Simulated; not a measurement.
# Computed properties of LuBi (honeycomb monolayer)

All numbers come from an electronic-structure code. The calculation is non-magnetic, and the structure need not be a phase that has been made.

A free-standing honeycomb monolayer of LuBi, relaxed with r2SCAN. In-plane lattice: a = 5.035 Å, b = 5.035 Å, γ = 120.0°; thickness between the outer nuclei 0.01 Å. Lu is surrounded by 3 Bi at 2.91 Å; Bi is surrounded by 3 Lu at 2.91 Å.

```
Lu Bi
1.0
     5.03460    0.00000    0.00000
    -2.51730    4.36009    0.00000
     0.00000    0.00000   24.60000
Lu Bi
1 1
Direct
  0.33333 0.66667 0.33320
  0.66667 0.33333 0.33347
```
Two periodic directions, a and b.

Relaxed lattice by functional, symmetry kept:
```
functional  k mesh  a (Å)  thickness (Å)
       PBE   6×6×1  5.028           0.44
    r2SCAN   6×6×1  5.035           0.01
    PBEsol   6×6×1  4.930           0.55
       LDA   6×6×1  4.870           0.57
     HSE06   6×6×1  5.051           0.01
```

Band edges at fixed r2SCAN geometry:
```tsv
level	k mesh	gap (eV)	kind	edges	least direct gap (eV)
LDA	6×6×1	1.14	indirect	M → Γ	1.29
PBE	6×6×1	1.28	indirect	M → Γ	1.44
PBE+SOC	6×6×1	1.00	indirect	M → Γ	1.27
r2SCAN	6×6×1	1.76	indirect	M → Γ	1.90
HSE06	6×6×1	1.99	indirect	K → Γ	2.15
HSE06+SOC	6×6×1	1.65	indirect	M → Γ	1.96
PBE0	6×6×1	2.67	indirect	K → Γ	2.85
Hartree-Fock	6×6×1	6.36	indirect	K → Γ	6.89
```
PBE, PBE+SOC: smearing of 0.02 eV; the others have fixed occupations.
Wave cutoffs: 420 eV, 500 eV (r2SCAN). Set aside, since their points miss a band edge that the other levels read or their mesh is too coarse: LC-ωPBE.

HSE06 gives an indirect gap of 1.99 eV, from K to Γ; the least direct gap is 2.15 eV at Γ. Spin-orbit coupling changes the PBE gap by -0.29 eV, to 1.00 eV. Spin-orbit coupling changes the HSE06 gap by -0.34 eV, to 1.65 eV.

r2SCAN covers 68 % of the step from PBE to HSE06. For gaps to 0.1 eV, spin-orbit coupling (up to 0.34 eV here) has to be included. All these functionals give a gap of the same kind, indirect.

Only the levels marked +SOC include spin-orbit coupling.

Cost: 13 timed runs behind this (inputs of 2 atoms) needed 4.9 s to 2 min of wall time each (median 68 s), on 2 threads of AMD EPYC 7R13 (Zen 3), plus one NVIDIA H100 GPU for 10 of the runs. Of these: LDA single point, 4.9 s on 2 threads; r2SCAN single point, 14 s on 2 threads; PBEsol relaxation, 60 s on one NVIDIA H100 GPU, with 2 threads; LDA relaxation, 68 s on one NVIDIA H100 GPU, with 2 threads; PBE0 single point, 90 s on one NVIDIA H100 GPU, with 2 threads; HSE06 relaxation, 2 min on one NVIDIA H100 GPU, with 2 threads. Each time covers all that its run computed. The hosts were shared, and the program was a development build.
